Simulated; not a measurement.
**Si7WC8 (d dopant in a blende host): one geometry, two states**

Aim: solve Si7WC8 (d dopant in a blende host) (a cell made from a known one by a point change) from each of its saved states, at one geometry and mesh, and see which is lowest and how they differ.

Program: an electronic-structure code. Level of theory: DFT, r2SCAN, plane waves, PAW. These are calculated values, not measurements.

## 1. The system as given

It takes space group F-43m (No. 216, cubic). The conventional cell has a = 8.845 Å, b = 8.845 Å, c = 8.845 Å, α = 90.00°, β = 90.00°, γ = 90.00°. Around W (site symmetry -43m) lie 4 C at 1.91 Å. Around Si (site symmetry 2mm) lie 4 C at 1.91 Å. Around Si (site symmetry -43m) lie 4 C at 1.91 Å. Around C (site symmetry 3m) lie 1 W at 1.91 Å and 3 Si at 1.91 Å. C (site symmetry 3m) is surrounded by 4 Si at 1.91 Å.

Symmetry-reduced, conventional setting; the input below types the cell that was run:

```cif
data_structure
_symmetry_space_group_name_H-M 'F-43m'
_symmetry_Int_Tables_number 216
_cell_length_a 8.8446
_cell_length_b 8.8446
_cell_length_c 8.8446
_cell_angle_alpha 90.000
_cell_angle_beta 90.000
_cell_angle_gamma 90.000
_cell_volume 691.89
loop_
_atom_site_label
_atom_site_type_symbol
_atom_site_symmetry_multiplicity
_atom_site_Wyckoff_symbol
_atom_site_fract_x
_atom_site_fract_y
_atom_site_fract_z
_atom_site_occupancy
W1 W 4 a 0.00000 0.00000 0.00000 1
Si1 Si 24 g 0.25000 0.00000 0.25000 1
Si2 Si 4 b 0.50000 0.00000 0.00000 1
C1 C 16 e 0.12500 0.37500 0.62500 1
C2 C 16 e 0.62500 0.12500 0.87500 1
```

The states: A, no atom with a moment over 0.3 μB (collinear spin); B, W1 up (collinear spin). Each run reads its own saved solution as saved_state.

## 2. State A: the run

File input.yaml:

```yaml
crystal:
  lattice:
    - [0.0, 4.42230978, 4.42230978]
    - [4.42230978, 0.0, 4.42230978]
    - [4.42230978, 4.42230978, 0.0]
  atoms:
    - { symbol: W, position: [0.0, 0.0, 0.0], spin: 2.0 }
    - { symbol: Si, position: [0.0, 0.0, 0.5] }
    - { symbol: Si, position: [0.0, 0.5, 0.0] }
    - { symbol: Si, position: [0.0, 0.5, 0.5] }
    - { symbol: Si, position: [0.5, 0.0, 0.0] }
    - { symbol: Si, position: [0.5, 0.0, 0.5] }
    - { symbol: Si, position: [0.5, 0.5, 0.0] }
    - { symbol: Si, position: [0.5, 0.5, 0.5] }
    - { symbol: C, position: [0.125, 0.125, 0.125] }
    - { symbol: C, position: [0.125, 0.125, 0.625] }
    - { symbol: C, position: [0.125, 0.625, 0.125] }
    - { symbol: C, position: [0.125, 0.625, 0.625] }
    - { symbol: C, position: [0.625, 0.125, 0.125] }
    - { symbol: C, position: [0.625, 0.125, 0.625] }
    - { symbol: C, position: [0.625, 0.625, 0.125] }
    - { symbol: C, position: [0.625, 0.625, 0.625] }
kpoints:
  mp_grid: { grid: [4, 4, 4], shift: [0.0, 0.0, 0.0] }
magnetization:
  spin_polarized: true
scf:
  occupations: { method: gaussian, width: 0.0258 }
  lower_state_search: "off"
  max_iter: 200
hamiltonian:
  pseudopotentials: { kind: paw }
  xc: r2scan
basis:
  ecutwfc: 500
  fft_grid_basis: typed
output:
  forces: true
  stress: true
  eigenvalues: true
  bader: true
  populations: true
  elf: true
  write_potential: true
  volumetric_format: npy
  dos:
    e_range: [-12, 8]
    de: 0.05
    projected: { site_lists: { C: [C], Si: [Si], W: [W] } }
checkpoint:
  read: saved_state
```

What it wrote (excerpt; [...] marks lines left out):

```text
Warning: RAYON_NUM_THREADS=2 ignored (pool sized by the plan → 2); use --threads N
[...]
Pseudopotentials: kind: paw
Pseudopotential: W, paw, valence charge 14, recommended cutoff 500 eV (meta_gga), W.paw
Pseudopotential: Si, paw, valence charge 4, recommended cutoff 500 eV (meta_gga), Si.paw
Pseudopotential: C, paw, valence charge 4, recommended cutoff 500 eV (meta_gga), C.paw
Functional definition: r2SCAN
[...]
Crystal: 16 atoms, lattice volume = 172.973 Å³
Basis set: ecut = 500 eV, 4477 PW (Γ), exchange–correlation on 192×192×192 points (64 copies of the dense FFT grid, shifted against one another)
Bands: 54, of which v1, the nominal top of the filled ones, is band 37 counted from 1 (36 counted from 0)
Symmetry: 24 space group operations
Space group: F-43m (ITA 216), of the structure as read, at distance tolerance 5.6e-5 Å
Magnetic group: BNS 216.74 (UNI 1576), of the structure as read, at distance tolerance 5.6e-5 Å
k-points: 8 of 64 (time reversal used)
[...]
Starting moments: Σ|m| = 2 μB on 1 of 16 sites; this step starts from the density that it was given
[...]
SCF iter   1: F=-16883.672329 eV  HF=-16883.637898 eV  |F-HF|=3.44e-2  |Δ(HF+E_count)|=         —  Δρ=1.22e-3 (↑1.00e-3 ↓1.22e-3)  dr2=6.41e-4  dr2_τ=5.10e-3  dr2_m=1.51e-4  M=-0.223 μB ∫|m|=0.241 μB  β_m=0.30  ethr=9.03e-7  ⟨swp⟩=3.9  Hψ=6587  notcnv=0
[...]
       -0.000000       0.000000       2.719548
  P = ⅓ Tr σ = 2.7195 GPa (27.195 kbar)
--- Band table (eV; the first three rows and the last of 16) ---
[...]
--- Löwdin populations: 16 sites ---
  site symbol       q [e]    m [muB]
     0      W     13.0283    -0.1687
     1     Si      2.9734    -0.0078
     2     Si      2.9734    -0.0078
     3     Si      2.9734    -0.0078
     4     Si      2.9734    -0.0078
     5     Si      2.9734    -0.0078
     6     Si      2.9734    -0.0078
     7     Si      2.9283    -0.0015
     8      C      4.8956     0.0004
     9      C      4.8956     0.0004
    10      C      4.8956     0.0004
    11      C      4.9880    -0.0003
    12      C      4.8956     0.0004
    13      C      4.9880    -0.0003
    14      C      4.9880    -0.0003
    15      C      4.9880    -0.0003
  spilling = 0.009040 (of n_electrons = 74.000000)
--- Bader charges: 16 sites ---
  site symbol  charge [e]  shift [e]    m [muB]
     0      W      1.7165     0.0054    -0.1427
     1     Si      2.7646     0.0162    -0.0042
     2     Si      2.7646     0.0162    -0.0042
     3     Si      2.7646     0.0162    -0.0042
     4     Si      2.7646     0.0162    -0.0042
     5     Si      2.7646     0.0162    -0.0042
     6     Si      2.7646     0.0162    -0.0042
     7     Si      2.8160     0.0162    -0.0012
     8      C     -2.4516     0.0107    -0.0117
     9      C     -2.4516     0.0107    -0.0117
    10      C     -2.4517     0.0107    -0.0117
    11      C     -2.8283     0.0163    -0.0021
    12      C     -2.4517     0.0107    -0.0117
    13      C     -2.8283     0.0163    -0.0021
    14      C     -2.8283     0.0163    -0.0021
    15      C     -2.8283     0.0163    -0.0021
  estimated error of the sums over rays = 5.1e-4 e
```

Run time: 2.9 min. Hardware: 2 threads of an x86-64 CPU, shared host; peak memory 1.1 GiB.

## 3. What state A looks like

States per cell by energy window, from dos.tsv and pdos.tsv (tetrahedra; eV from the Fermi level):

```
from    to  total   C s   C p  Si s  Si p   W d
-8.0  -7.0   4.56  0.31  2.39  0.31  0.99  0.43
-7.0  -6.0   5.48  0.22  3.04  0.29  1.42  0.43
-6.0  -5.0   8.33  0.25  4.98  0.34  2.19  0.47
-5.0  -4.0   9.89  0.12  6.45  0.16  2.02  0.89
-4.0  -3.0   7.05  0.09  5.18  0.09  1.11  0.39
-3.0  -2.0   1.79  0.01  1.45  0.00  0.24  0.04
-2.0  -1.0   0.00  0.00  0.00  0.00  0.00  0.00
-1.0   0.0   1.65  0.06  0.13  0.15  0.30  0.94
 0.0   1.0   4.31  0.28  0.74  0.22  0.98  1.66
 1.0   2.0   3.58  0.30  0.86  0.08  0.86  0.99
 2.0   3.0   2.79  0.27  0.53  0.24  0.95  0.35
 3.0   4.0   5.74  0.60  1.08  0.65  2.02  0.35
 4.0   5.0   5.42  0.62  0.81  0.80  1.63  0.23
```

By element, from the tables in the log (a charge is positive for electrons lost): Löwdin charges also hold the electrons that the projection spills.

```
element  atoms  Bader charge (e)  Bader volume (Å³)  Löwdin charge (e)  Bader moment, size (μB)
      W      1             +1.72               12.3              +0.97                     0.14
     Si      7    +2.76 to +2.82         4.6 to 4.8     +1.03 to +1.07                     0.00
      C      8    -2.83 to -2.45       15.0 to 16.8     -0.99 to -0.90             0.00 to 0.01
```

Löwdin charges rest on a small set of atomic orbitals that misses 0.9 % of the electrons, so they need not add up to the cell's charge and can differ from Bader's even in sign.

## 4. Run from state B

input.yaml is that of step 2.

What it wrote (excerpt; [...] marks lines left out):

```text
Warning: RAYON_NUM_THREADS=2 ignored (pool sized by the plan → 2); use --threads N
[...]
[... 5 set-up lines as earlier in the session ...]
[...]
Crystal: 16 atoms, lattice volume = 172.973 Å³
Basis set: ecut = 500 eV, 4477 PW (Γ), exchange–correlation on 192×192×192 points (64 copies of the dense FFT grid, shifted against one another)
Bands: 54, of which v1, the nominal top of the filled ones, is band 37 counted from 1 (36 counted from 0)
[... 2 set-up lines as earlier in the session ...]
[...]
    11      C      4.9891     0.0026
    12      C      4.9046     0.0016
    13      C      4.9891     0.0026
    14      C      4.9891     0.0026
    15      C      4.9891     0.0026
  spilling = 0.009145 (of n_electrons = 74.000000)
--- Bader charges: 16 sites ---
  site symbol  charge [e]  shift [e]    m [muB]
     0      W      1.7372     0.0054     0.8232
     1     Si      2.7694     0.0161     0.0345
     2     Si      2.7694     0.0161     0.0345
     3     Si      2.7694     0.0161     0.0345
     4     Si      2.7694     0.0161     0.0345
     5     Si      2.7694     0.0161     0.0345
     6     Si      2.7694     0.0161     0.0345
     7     Si      2.8132     0.0162     0.0086
     8      C     -2.4601     0.0106     0.0836
     9      C     -2.4601     0.0106     0.0836
    10      C     -2.4601     0.0106     0.0836
    11      C     -2.8317     0.0163     0.0247
    12      C     -2.4601     0.0106     0.0836
    13      C     -2.8317     0.0163     0.0247
    14      C     -2.8317     0.0163     0.0247
    15      C     -2.8317     0.0163     0.0247
  estimated error of the sums over rays = 4.7e-4 e
```

Run time: 3 min. Hardware: 2 threads of an x86-64 CPU, shared host; peak memory 1.1 GiB.

## 5. State B: levels and charges

Counts of states in windows (eV from the Fermi level; tetrahedra), total and projected:

```
from    to  total    up  down   C s   C p  Si s  Si p   W d
-8.0  -7.0   4.94  2.55  2.39  0.31  2.61  0.31  1.09  0.48
-7.0  -6.0   6.12  3.07  3.06  0.22  3.46  0.32  1.61  0.42
-6.0  -5.0   8.65  4.51  4.15  0.22  5.23  0.30  2.16  0.60
-5.0  -4.0   8.60  3.99  4.62  0.11  5.69  0.11  1.73  0.75
-4.0  -3.0   7.37  3.71  3.66  0.08  5.48  0.09  1.13  0.37
-3.0  -2.0   0.89  0.38  0.51  0.00  0.73  0.00  0.12  0.01
-2.0  -1.0   0.00  0.00  0.00  0.00  0.00  0.00  0.00  0.00
-1.0   0.0   1.75  1.63  0.12  0.07  0.20  0.13  0.34  0.92
 0.0   1.0   4.61  1.89  2.72  0.33  0.80  0.24  1.06  1.69
 1.0   2.0   3.36  1.48  1.88  0.26  0.82  0.08  0.77  0.98
 2.0   3.0   3.51  1.91  1.60  0.35  0.64  0.33  1.23  0.40
 3.0   4.0   5.33  2.49  2.84  0.58  0.97  0.62  1.86  0.29
```

By element, from the tables in the log (a charge is positive for electrons lost): Löwdin charges also hold the electrons that the projection spills.

```
element  atoms  Bader charge (e)  Bader volume (Å³)  Löwdin charge (e)  Bader moment, size (μB)
      W      1             +1.74               12.2              +1.02                     0.82
     Si      7    +2.77 to +2.81         4.7 to 4.8     +1.03 to +1.06             0.01 to 0.03
      C      8    -2.83 to -2.46       15.0 to 16.9     -0.99 to -0.91             0.02 to 0.08
```

Löwdin charges rest on a small set of atomic orbitals that misses 0.9 % of the electrons, so they need not add up to the cell's charge and can differ from Bader's even in sign.

The main site moments: W1 up.

## 6. Comparison

```
state  free energy (meV/atom)  largest site moment (μB)  size of the net moment (μB/cell)  gap (eV)  pressure (GPa)  largest force (eV/Å)  SCF cycles
    A                     1.7                      0.07                              0.22     metal             2.7                  2.99           9
    B                     0.0                      0.39                              1.47     metal             2.8                  3.30           8
```

**Reading.** State B lies lowest, 1.7 meV per atom under state A. The atoms are far from rest (forces to 3.3 eV/Å), so order and character hold for this geometry alone. Every run converged, so convergence alone does not show that a state is the lowest.

Caveats: the k mesh is coarse for a cell without a gap.
